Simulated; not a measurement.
Theory: DFT PBE, scalar-relativistic, plane waves, PAW. Several structures of Ta₂AlN₃ were relaxed, and the powder pattern of one of them was computed from 10° to 70° in 2θ (λ = 1.5406 Å; lines under 1 % are left out).

Cu Kα1 powder pattern (kinematic, no thermal factors).
| 2θ (°) | relative intensity |
| --- | --- |
| 10.57 | 72 |
| 21.22 | 25 |
| 32.07 | 37 |
| 35.37 | 100 |
| 37.01 | 26 |
| 41.61 | 31 |
| 43.22 | 2 |
| 48.48 | 100 |
| 54.82 | 4 |
| 57.03 | 4 |
| 63.49 | 24 |
| 64.57 | 5 |
| 66.95 | 11 |
| 67.07 | 6 |
| 67.75 | 7 |

Question: Which structure gives it?
A.

Space group P2_1/m (No. 11). a = 5.188 Å, b = 2.944 Å, c = 7.964 Å, α = 90.00°, β = 90.49°, γ = 90.00°
| atom | site | symmetry | x | y | z |
| --- | --- | --- | --- | --- | --- |
| Ta | 2e | m | 0.9451 | 0.2500 | 0.6751 |
| Ta | 2e | m | 0.3913 | 0.7500 | 0.6697 |
| Al | 2e | m | 0.7475 | 0.7500 | 0.9952 |
| N | 2e | m | 0.2563 | 0.2500 | 0.4809 |
| N | 2e | m | 0.9150 | 0.2500 | 0.1354 |
| N | 2e | m | 0.4141 | 0.7500 | 0.1502 |

B.

Space group P-6m2 (No. 187). a = 2.928 Å, b = 2.928 Å, c = 8.366 Å, α = 90.00°, β = 90.00°, γ = 120.00°
```tsv
atom	site	symmetry	x	y	z
Ta	2g	3m.	0.0000	0.0000	0.1732
Al	1b	-6m2	0.0000	0.0000	0.5000
N	1e	-6m2	0.6667	0.3333	0.0000
N	2i	3m.	0.6667	0.3333	0.3466
```

C.

Space group P6/mmm (No. 191). a = 5.460 Å, b = 5.460 Å, c = 2.839 Å, α = 90.00°, β = 90.00°, γ = 120.00°
```
atom  site  symmetry       x       y       z
  Ta    2d      -6m2  0.3333  0.6667  0.5000
  Al    1a     6/mmm  0.0000  0.0000  0.0000
   N    3f       mmm  0.5000  0.0000  0.0000
```

Answer: B. Its strongest line, at 2θ = 35.37°, has d = λ/(2 sin θ) = 2.536 Å and is the (1 0 0) reflection of the conventional P-6m2 cell with a = 2.928 Å, c = 8.366 Å. The others have their strongest lines at 11.1° (A); 32.8° (C).

The cells needn't be stable.
